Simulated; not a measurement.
# Charge transition levels of Si started on an Al site next to an Al vacancy in wurtzite AlN

Supercell of 95 atoms (a = 9.341 Å, b = 10.787 Å, c = 9.967 Å, α = 90.00°, β = 90.00°, γ = 90.00°), the single k point (¼, ¼, ¼) without its symmetry partners, the program with PAW and plane waves, without spin–orbit coupling. Each charge state was relaxed with PBEsol; other functionals are single points on PBEsol atoms; where several starts ran, each row takes the lowest. The valence top and gap of the host come from its small cell on a dense mesh, with the band extrema sought between the mesh points, lined up by the mean potential. Energies hold the monopole and alignment terms (assumed dielectric constant 8.5) and put the Fermi level at the host's valence top.

PBEsol (host gap 4.09 eV):

```tsv
charge	energy less that of q = +1 (eV)	moment (μB)	nearest atoms to the placed atom or the middle of the vacant sites (Å)
+1	0.000	3.0	N 1.74, N 1.78, N 1.78, N 1.79
−1	1.420	1.0	N 1.70, N 1.80, N 1.80, N 1.81
```

**Question.** Where do the PBEsol transition levels lie? A level (q/q′) is [E(q′) − E(q)]/(q − q′).

**Answer.** Among the charges computed, from the valence top: (+1/−1) at 0.71 eV, across charges that are missing here (it is a level only if those are never the lowest).

r²SCAN (host gap 4.82 eV):

```tsv
charge	energy less that of q = +1 (eV)	moment (μB)	nearest atoms to the placed atom or the middle of the vacant sites (Å)
+1	0.000	3.0	N 1.74, N 1.78, N 1.78, N 1.79
−1	2.239	1.0	N 1.70, N 1.80, N 1.80, N 1.81
```

**Question.** Where do the r²SCAN transition levels lie? A level (q/q′) is [E(q′) − E(q)]/(q − q′).

**Answer.** Among the charges computed, from the valence top: (+1/−1) at 1.12 eV, across charges that are missing here (it is a level only if those are never the lowest).

Semilocal functionals tend to spread a hole or an electron that a hybrid traps.

Each state relaxed from few starts and may have missed a lower structure; the structure can change with the charge, also beyond the atoms listed.

Both functionals put the (+1/−1) crossing in the lower part of the gap, as expected for states derived from N 2p dangling bonds around a cation vacancy. Si on an Al site supplies one electron, whereas the vacancy can take three, so the pair as a whole is a double acceptor. By this count the +1 state holds three holes and the −1 state one, matching the moments of 3.0 and 1.0 μB if the hole spins are parallel.

The listed Si–N distances are those of ordinary bonds in both charge states. The shortest contracts from 1.74 to 1.70 Å as electrons are added, while the others lengthen slightly. This suggests a stronger bond to an N atom that borders the vacancy and gains negative charge.

The higher crossing in r²SCAN probably reflects a lower valence top, more localised holes, or both. Because the −1 state still has a hole, the results don't reach the filled-shell 2− state expected to matter for compensation in n-type AlN.

Wall time of the runs, where recorded: PBEsol single point (3 runs), 0.7 to 31 s each on 7 to 8 threads, plus one NVIDIA GB300 GPU for one of the runs; r2SCAN single point (6 runs), 0.7 to 46 s each on 2 to 8 threads, plus one NVIDIA GB200 or GB300 GPU for 3 of the runs; PBEsol relaxation (2 runs, 95 atoms), 5.6 to 5.8 s each on one NVIDIA GB200 GPU, with 8 threads. They ran on 2 to 8 threads of Arm Neoverse V2 (where recorded), plus one NVIDIA GB200 or GB300 GPU for 6 of the runs. Each time covers all that its run computed. Some machines were shared, and the program was a development build.
